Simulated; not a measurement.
ScB₂P₃ under compression: one row to predict

It was reached by relaxing an invented guess, and it needn't be the stable form of this composition.

The calculation used an electronic-structure code, DFT PBE, scalar-relativistic, plane waves, PAW. Settings of the last relaxation (6-atom cell): 420 eV, 12×12×4 k points, Gaussian smearing of 0.10 eV, no spin polarisation.

```yaml
crystal:
  lattice:
    - [3.25626, 0.00000, 0.00000]
    - [-1.62813, 2.82000, 0.00000]
    - [0.00000, 0.00000, 8.96828]
  atoms:
    - { symbol: Sc, position: [0.00000, 0.00000, 0.97311] }
    - { symbol: B, position: [0.00000, 0.00000, 0.68145] }
    - { symbol: B, position: [0.33333, 0.66667, 0.39105] }
    - { symbol: P, position: [0.00000, 0.00000, 0.46261] }
    - { symbol: P, position: [0.33333, 0.66667, 0.17416] }
    - { symbol: P, position: [0.66667, 0.33333, 0.75763] }
```

The cell was set to several volumes, with shape and atoms relaxed at each where symmetry leaves them free. Pressure is positive in compression, and energies count from the lowest row. No row has a gap on its mesh.

| row | V (Å³/atom) | P (GPa) | ΔE (meV/atom) |
| --- | --- | --- | --- |
| 1 | 12.078 | 20.95 | 96.7 |
| 2 | 12.490 | ? | ? |
| 3 | 12.902 | 8.89 | 21.6 |
| 4 | 13.314 | 4.11 | 5.1 |
| 5 | 13.725 | 0.01 | 0.0 |
| 6 | 14.137 | -3.51 | 4.6 |
| 7 | 14.549 | -6.49 | 17.6 |
| 8 | 15.098 | -9.77 | 45.7 |

Question: Find B = −V·ΔP/ΔV from rows 4 and 6 and from rows 1 and 3, and from the two its slope B′ and its value B0 at zero pressure.

Answer: Rows 4 and 6 give −(13.314 + 14.137)/2 × (-3.51 − (4.11))/(14.137 − 13.314) = 127.1 GPa at a mean pressure of 0.30 GPa. Rows 1 and 3 give −(12.078 + 12.902)/2 × (8.89 − (20.95))/(12.902 − 12.078) = 182.8 GPa at a mean pressure of 14.92 GPa. So B′ = (182.8 − 127.1)/(14.92 − (0.30)) = 3.81 and B0 = 127.1 − 3.81 × (0.30) = 126.0 GPa. A third-order Birch–Murnaghan fit to all the energies gives B0 = 125.8 GPa and B′ = 4.2.

Question: Estimate the pressure and energy of row 2.

Answer: From row 5, V0 = 13.725 × (1 + (0.01)/126.0) = 13.726 Å³/atom. Murnaghan's form P = (B0/B′)·[(V0/V)^B′ − 1] gives (126.0/3.81) × [(13.726/12.490)^3.81 − 1] = 14.31 GPa; the computed pressure is 14.46 GPa, so the estimate is off by -0.15 GPa. The work of compression from row 3, with the mean of the two pressures, gives ΔE = 21.6 + (14.31 + 8.89)/2 × (12.902 − 12.490)/160.2 × 1000 = 51.4 meV/atom (1 eV/Å³ = 160.2 GPa); the computed value is 51.4 meV/atom.

All volumes keep the k mesh of the relaxed cell. A later test with randomly moved atoms came back to the same energy, though modes that don't fit the test's cell weren't probed.

Wall time of the runs with 6 atoms in the input, where recorded: PBE cell relaxation (2 runs), 7 to 30 s each; PBE fixed-volume relaxation (7 runs), 29 to 41 s each. They ran on one thread of Intel Xeon 6975P-C (Granite Rapids). Launch command: `dft run input.yaml --threads 1 --pin off --max-ram 2560MiB --backend cpu --events-out ev --progress --plain --runs-dir out`. Each time covers all that its run computed. The hosts were shared with other jobs. The program was a development build.
